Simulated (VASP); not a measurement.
# Cu₂, self-consistent run: which settings are enough?

Cu₂, molecule in box, 2 atoms in the cell. LDA; PAW potentials Cu (LDA set). VASP 6.6.1. The cell is changed on purpose: last atom moved by 0.05 Å along z.

Wanted: energy within 10 meV/atom; forces within 0.05 eV/Å.

Caution: the series after EDIFF ran at its loose choice, so their scatter is partly unfinished convergence.

POSCAR:
```
Cu
1.0
    9.0000000000      0.0000000000      0.0000000000
    0.0000000000      9.0000000000      0.0000000000
    0.0000000000      0.0000000000     12.0000000000
Cu
2
Direct
    0.5014444400      0.5023333300      0.4103458300
    0.5014444400      0.5023333300      0.5994875000
```

The series start from Plane-wave cutoff (eV): 380; Electronic threshold (eV): 1e-6; Projection operators (LREAL): Auto, ROPT -0.00025; Delay and inner steps: defaults; Density mixing: defaults. Each series keeps the choices made before it, and each single choice may use up half of a tolerance.

## Plane-wave cutoff (eV)

| Plane-wave cutoff (eV) | Energy less reference (meV/atom) | Forces, largest deviation (eV/Å) | SCF iterations | Time (s) |
|---|---|---|---|---|
| 300 | -1 | 0.002 | 19 | 27 |
| 340 | -4 | 0.006 | 20 | 24 |
| 380 | -1 | 0.003 | 21 | 41 |
| 440 | 0 | 0.001 | 21 | 50 |
| 530 | 0 | 0.000 | 20 | 62 |
| 660 (reference) | 0 | 0.000 | 20 | 98 |

Chosen: 300, the loosest value from which every tighter one stays within half of the tolerance.

## Electronic threshold (eV)

| Electronic threshold (eV) | Energy less reference (meV/atom) | Forces, largest deviation (eV/Å) | SCF iterations | Time (s) |
|---|---|---|---|---|
| 0.001 | 5 | 0.008 | 9 | 12 |
| 0.0001 | 0 | 0.002 | 16 | 18 |
| 1e-5 | 0 | 0.001 | 18 | 30 |
| 1e-6 | 0 | 0.000 | 19 | 27 |
| 1e-7 | 0 | 0.000 | 23 | 28 |
| 1e-8 (reference) | 0 | 0.000 | 23 | 38 |

Chosen: 0.0001.

## Projection operators (LREAL)

| Projection operators (LREAL) | Energy less reference (meV/atom) | Forces, largest deviation (eV/Å) | SCF iterations | Time (s) |
|---|---|---|---|---|
| Auto, ROPT -0.005 | 0 | 0.001 | 16 | 20 |
| Auto, ROPT -0.002 | 0 | 0.002 | 16 | 23 |
| Auto, ROPT -0.001 | 0 | 0.000 | 16 | 24 |
| Auto, ROPT -0.0005 | 0 | 0.000 | 16 | 19 |
| Auto, ROPT -0.00025 | 0 | 0.000 | 16 | 18 |
| Auto, ROPT -0.0001 | 0 | 0.000 | 16 | 21 |
| False (reference) | 0 | 0.000 | 16 | 19 |

Chosen: Auto, ROPT -0.005.

The looser choice saves no time here (20 s against 19 s for False).

## Delay and inner steps

| Delay and inner steps | Energy less reference (meV/atom) | Forces, largest deviation (eV/Å) | SCF iterations | Time (s) |
|---|---|---|---|---|
| defaults | 0 | 0.000 | 16 | 20 |
| NELMDL=-2 | 0 | 0.007 | 16 | 28 |
| NELMDL=-8 | 0 | 0.000 | 19 | 22 |
| NELMDL=-12 | 0 | 0.000 | 23 | 24 |
| NRMM=2 | 0 | 0.001 | 16 | 20 |
| NRMM=6 | 0 | 0.000 | 16 | 23 |
| WEIMIN=0.001 | 0 | 0.000 | 16 | 22 |

Chosen: defaults; no other choice that stays within half of the tolerance saves 30 % of the time.

## Density mixing

| Density mixing | Energy less reference (meV/atom) | Forces, largest deviation (eV/Å) | SCF iterations | Time (s) |
|---|---|---|---|---|
| defaults | 0 | 0.000 | 16 | 20 |
| AMIN=0.01 | 0 | 0.001 | 16 | 24 |
| AMIX=0.2 AMIN=0.01 | 0 | 0.002 | 16 | 27 |
| BMIX=3.0 AMIN=0.01 | 0 | 0.002 | 30 | 34 |
| AMIX=0.1 BMIX=0.0001 | 0 | 0.000 | 12 | 14 |
| BMIX=0.5 | 0 | 0.002 | 14 | 18 |
| BMIX=2.0 | 0 | 0.002 | 17 | 25 |
| AMIX=0.4 AMIN=0.6 IMIX=2 | 0 | 0.001 | 21 | 27 |

Chosen: defaults; AMIX=0.1 BMIX=0.0001 would be accurate enough too and is faster here.

## All choices together

| Input | Energy less reference (meV/atom) | Forces, largest deviation (eV/Å) | Time (s) |
|---|---|---|---|
| the program's defaults (naive) | 12 | 0.050 | 13 |
| chosen settings | -1 | 0.003 | 20 |
| reference settings throughout | 0 | 0.000 | 106 |

The tolerance is met.

The naive input against the chosen one: ISMEAR left to the program instead of 0; SIGMA left to the program instead of 0.03; PREC left to the program instead of Accurate; LASPH left to the program instead of yes; LREAL left to the program instead of Auto; ALGO left to the program instead of Normal; EDIFF left to the program instead of 0.0001; NELM left to the program instead of 120; GGA_COMPAT left to the program instead of no.

Values of the reference run: Forces: 0, 0, 0.9396, 0, 0, -0.9396 eV/Å.

## The input

INCAR:
```
GGA = CA ; ISMEAR = 0
SIGMA = 0.03 ; LWAVE = False
LCHARG = False ; ISIF = 0
PREC = Accurate ; LASPH = True
LREAL = Auto ; ALGO = Normal
EDIFF = 1E-4 ; NELM = 120
GGA_COMPAT = False ; ENCUT = 300
EFERMI = MIDGAP ; ROPT = -0.005
```

KPOINTS:
```
k-points
0
Gamma
  1 1 1
```

Commands:
```
cat potpaw_LDA.64/Cu/POTCAR > POTCAR
mpirun -np 1 vasp_gam > vasp.out
```

The chosen input took VASP 6.6.1 20 s on 1 core (Intel Xeon Platinum 8175M @ 2.50GHz (Skylake/Cascade Lake)), a shared host.

## An input that fails: too few bands

VASP's message: The number of bands is not sufficient to hold all electrons. I am sorry, but this calculation does not make sense. If you want to calculate only selected states, you need to set either EFERMI or EREF. EREF specifies around which energy states are supposed to be calculated. I found NBANDS = 10, NELECT = ….

Changes against the starting input:
```
- NELM = 120
+ NELM = 78
+ NBANDS = 10
```
